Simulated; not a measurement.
A relaxed cell of ScAl₂N₃ is given with its symmetry left out. The cell was found from a structure generator's guess, not taken from experiment.

The calculation used DFT PBE, scalar-relativistic, plane waves, PAW. Cutoff 420 eV, Γ-centred mesh, Gaussian smearing, no spin polarisation.

```
CELL_PARAMETERS angstrom
3.21569 0.00000 0.00000
-1.60785 2.78487 0.00000
0.00000 0.00000 8.00225
ATOMIC_POSITIONS crystal
Sc 0.00000 0.00000 0.99963
Al 0.33333 0.66667 0.65857
Al 0.66667 0.33333 0.34427
N 0.33333 0.66667 0.89640
N 0.66667 0.33333 0.58328
N 0.00000 0.00000 0.26785
```

Formation energies are uncorrected and refer to the elements' standard structures at the same level (N₂ as a molecule).

**Question.** What space group does it have?

**Answer.** P3m1 (No. 156), with Sc and Al ordered on zinc blende sites. Conventional cell: a = 3.216 Å, c = 8.002 Å. Sc has 4 N at 2.03–2.15 Å; around Al on its first site lie 4 N at 1.90–1.95 Å; Al on its second site has 4 N at 1.91–1.95 Å; around N on its first site lie 1 Al at 1.90 Å and 3 Sc at 2.03 Å; 2 more sites not described.

**Question.** How far does it lie from the elements in energy?

**Answer.** −1.341 eV/atom.

**Question.** Is it a metal?

**Answer.** No, the gap on the 12×12×4 mesh is 2.94 eV.

The last run used a 12×12×4 mesh (in the run's order of axes) for its 6-atom cell and Gaussian smearing of 0.02 eV. Kohn–Sham gaps at this level usually fall short of measured ones. A structure relaxed within its symmetry needn't be a true minimum. Another cell of ScAl2N3 relaxed alike, in P31m, lies 55 meV/atom lower, so this cell isn't the stable form at this level.

Wall-clock times, where recorded: PBE single point (6 atoms), 11 s; PBE cell relaxation (3 runs, 6 to 12 atoms), 72 s to 2.7 min each. They ran on one thread of Intel Xeon at 2.5 GHz (Skylake/Cascade Lake). Launch command: `dft run input.yaml --threads 1 --pin off --max-ram 2560MiB --backend cpu --events-out ev --progress --plain --runs-dir out`. This isn't a like-for-like benchmark. The hosts were shared, so the times are rough. The program was a development build.
